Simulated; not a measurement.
A run on PbO as a GeS-type puckered monolayer (it has left that coordination) left the output below. The cell was relaxed with r2SCAN and then strained (uniaxial -2.5 % along x, other directions held), with the atoms relaxed again with r2SCAN; k points keep the names of the unstrained zone.

Structure:
```cif
data_structure
_symmetry_space_group_name_H-M 'P 1'
_symmetry_Int_Tables_number 1
_cell_length_a 3.5570
_cell_length_b 3.5162
_cell_length_c 29.2736
_cell_angle_alpha 90.000
_cell_angle_beta 90.000
_cell_angle_gamma 90.000
_cell_volume 366.13
loop_
_atom_site_label
_atom_site_type_symbol
_atom_site_fract_x
_atom_site_fract_y
_atom_site_fract_z
_atom_site_occupancy
Pb1 Pb 0.09580 0.00000 0.37181 1
O1 O 0.50420 0.50000 0.35204 1
Pb2 Pb 0.59580 0.50000 0.27724 1
O2 O 0.00420 0.00000 0.29701 1
```
Two periodic directions, a and b.

Output, abridged:
```
scf.n_extra_bands = 5 over 20 filled bands (N_el = 40.0): the run solves 25 bands
Pseudopotential: Pb, paw, valence charge 14, recommended cutoff 420 eV (normal)
Pseudopotential: O, paw, valence charge 6, recommended cutoff 420 eV (normal)
Functional definition: PBE
Crystal: 4 atoms, lattice volume = 366.126 Å³
Basis set: ecut = 420 eV, 7145 PW (Γ)
Symmetry: 4 space group operations
Space group: Pmn21 (ITA 31)
k-points: 25 of 64 (time reversal used)
preconditioner: auto → Resta (q_TF=auto, 1.886 Å⁻¹)  ε∞=1.6  [insulator: Δε(μ)=2.583 eV  σ=0.020 eV  ℏωp=12.3 eV]
SCF 1 converged in 7 iterations: F = -24946.891441 eV  dr2 = 3.02e-8
NSCF: frozen V_eff on 7 k-points
SCF converged after 7 iterations
Free energy (F): -24946.891441 eV
Fermi energy:    -3.498345 eV
--- Per-component energies (eV) ---
  E_band       = -608.891525
  E_kinetic    = 926.602861
  E_local      = -69654.378506
  E_nonlocal   = 797.714706
  E_hartree    = 34256.978826
  E_xc         = -589.327241
  E_vxc        = -453.320065
  E_paw        = -21126.628257
  E_vpaw       = -739.483612
  E_ewald      = 30442.141301
--- Forces (eV/Å), atoms counted from 1 ---
  atom   1  Pb    -0.09477      0.00000      0.39708
  atom   2  O       0.09474      0.00000      0.24423
  atom   3  Pb    -0.09477      0.00000    -0.39708
  atom   4  O       0.09474      0.00000    -0.24423
--- 2D stress c σ (N/m, compression-positive) ---
        2.487002       0.000000       0.000000
        0.000000       2.226077       0.000000
        0.000000       0.000000       0.000000
  P = ½ c Tr σ = 2.3565 N/m
--- Band table (eV; the first three rows and the last of 25) ---
  k-point 0: bands = […, -7.8847, -7.3824, -7.1884, -6.1257, -5.9126, -4.8554, -1.6118 (-1.6118°), -1.3573 (-1.3573°), 0.2120, 0.2724, …]
  k-point 1: bands = […, -7.9249, -7.3397, -7.0742, -5.8951, -5.8195, -4.9148, -1.4104 (-1.4104°), -1.1928 (-1.1929°), 0.4047, 0.4205, …]
  k-point 2: bands = […, -7.7754, -7.1619, -6.7646, -5.8196, -5.2828, -5.0960, -0.9654 (-0.9655°), -0.8833 (-0.8833°), -0.1303 (-0.1308°), 0.7232, …]
  k-point 24: bands = […, -8.5944, -8.5944, -7.3899, -7.3899, -5.6927, -5.6927, -0.1567, -0.1567, 0.2284, 0.2284, …]
```

bands.tsv, columns around the gap (it counts bands from 0):
```tsv
# k_distance	band_15	band_16	band_17	band_18	band_19	band_20	band_21	band_22	band_23
# fermi_ev = -3.498345
# [0, 0, 0] at k_distance = 0.000000
# [0.5, 0, 0] at k_distance = 0.883220
# [0.5, 0.5, 0] at k_distance = 1.776683
# [0, 0.5, 0] at k_distance = 2.659903
# [0.4, 0, 0] at k_distance = 3.798993
# [0.380208, 0, 0] at k_distance = 3.833954
# [0.442708, 0, 0] at k_distance = 3.944356
# levels_relative_to = fermi_ev
0.000	-3.884	-3.690	-2.627	-2.414	-1.357	1.887	2.141	3.710	3.771
0.883	-3.289	-2.662	-2.662	-1.593	-1.593	1.292	1.292	4.426	4.426
1.777	-5.096	-3.892	-3.892	-2.194	-2.194	3.342	3.342	3.727	3.727
2.660	-3.419	-2.532	-2.532	-1.614	-1.614	1.502	1.502	4.557	4.557
3.799	-3.140	-2.946	-2.495	-1.832	-1.302	1.255	1.935	3.892	3.953
3.834	-3.159	-3.011	-2.478	-1.831	-1.291	1.350	2.100	3.752	3.818
3.944	-3.154	-2.813	-2.549	-1.776	-1.389	1.169	1.612	4.194	4.232
```
In order the rows are Γ, X, S, Y, Γ–X (0.80), Γ–X (0.76), Γ–X (0.89).

Q: Which of these blocks stood in the input: relax, gw, phonons, dielectric, magnetization (spin_orbit)?

A: None of them. A single point prints forces and stress when the output block asks for them.

Q: Which k mesh was typed?

A: 8×8×1, Γ-centred.

Q: How were the bands filled?

A: With smearing of width σ = 0.02 eV (Fermi-Dirac in this run).

Run as `dft run input.yaml --threads 4 --pin off --max-ram 5529MiB --backend cpu --events-out ev --progress --plain --runs-dir out`. Wall time 7.3 s on 4 threads of Arm Neoverse V2 (shared host); peak host memory 0.67 GiB.

Values at 0 K without nuclear motion; spin polarisation is off, and the phase may be a hypothetical one.

Spin-orbit coupling is left out; in compounds of Pb, Bi, Tl or Hg it can lower a gap by up to about 1 eV, split its edges or invert the bands.
